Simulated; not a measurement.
From a trial cell to the properties of KLuSe2 (NaFeO2-type structure)

Method: PBE, scalar-relativistic; no spin polarisation; PAW, 420 eV, Γ-centred 10×10×10 mesh, 0.05 eV Gaussian smearing; PAW files: the program's generated set soft_2.

The start was a prototype's sites filled with these elements, not a measured cell.

The first cell:

```
CELL_PARAMETERS angstrom
2.09146 1.20751 7.59281
-2.09146 1.20751 7.59281
0.00000 -2.41501 7.59281
ATOMIC_POSITIONS crystal
K 0.50000 0.50000 0.50000
Lu 0.00000 0.00000 0.00000
Se 0.26670 0.26670 0.26670
Se 0.73330 0.73330 0.73330
```

The runs in order:

```tsv
run	level	k-mesh	kind	V (Å³/atom)	P (GPa)	E − E(final) (meV/atom)	gap on the mesh (eV)
1	PBE	10×10×10	cell and atoms relaxed	28.46	0.0	0.0	1.99
```

The final structure (symmetry read at 0.01 Å). The structure is trigonal, space group R-3m (No. 166). The conventional cell has a = 4.140 Å, b = 4.140 Å, c = 23.003 Å, α = 90.00°, β = 90.00°, γ = 120.00°. Around K (site symmetry -3m) lie 6 Se at 3.31 Å. Around Lu (site symmetry -3m) lie 6 Se at 2.85 Å. Around Se (site symmetry 3m) lie 3 Lu at 2.85 Å. (Neighbours are counted to 15 % beyond the shortest distance.)

- At the final geometry the gap, band path included, is 1.99 eV.
- The equation of state gives B0 = 37 GPa and B0′ = 4.5.
- Against the elements' standard states, run alike and uncorrected, the formation energy is -1.71 eV/atom.
- The runs in the table took roughly 4 core-minutes.

**Reading the result.**

Within 0.6 eV of the edges the projected states are 94 % Se 4p at the top of the valence band and 81 % Lu 5d at the bottom of the conduction band. The lowest excitation takes an electron from Se back to Lu, as in polar semiconductors.

Shannon's ionic radii give a check on the bond lengths: K⁺ with 6 neighbours 1.38 Å + Se²⁻ 1.98 Å = 3.36 Å against a computed mean of 3.31 Å; Lu³⁺ with 6 neighbours 0.86 Å + Se²⁻ 1.98 Å = 2.84 Å against a computed mean of 2.85 Å. Sums and bonds agree within 3 %, so ion sizes set the bond lengths.

Semilocal functionals underestimate band gaps, commonly by a third or more. Spin–orbit coupling, which matters for such heavy elements, is left out.

Hardware for the timed run behind this: 2 threads of Arm Neoverse V1. The host was shared with other jobs. The program was a development build.
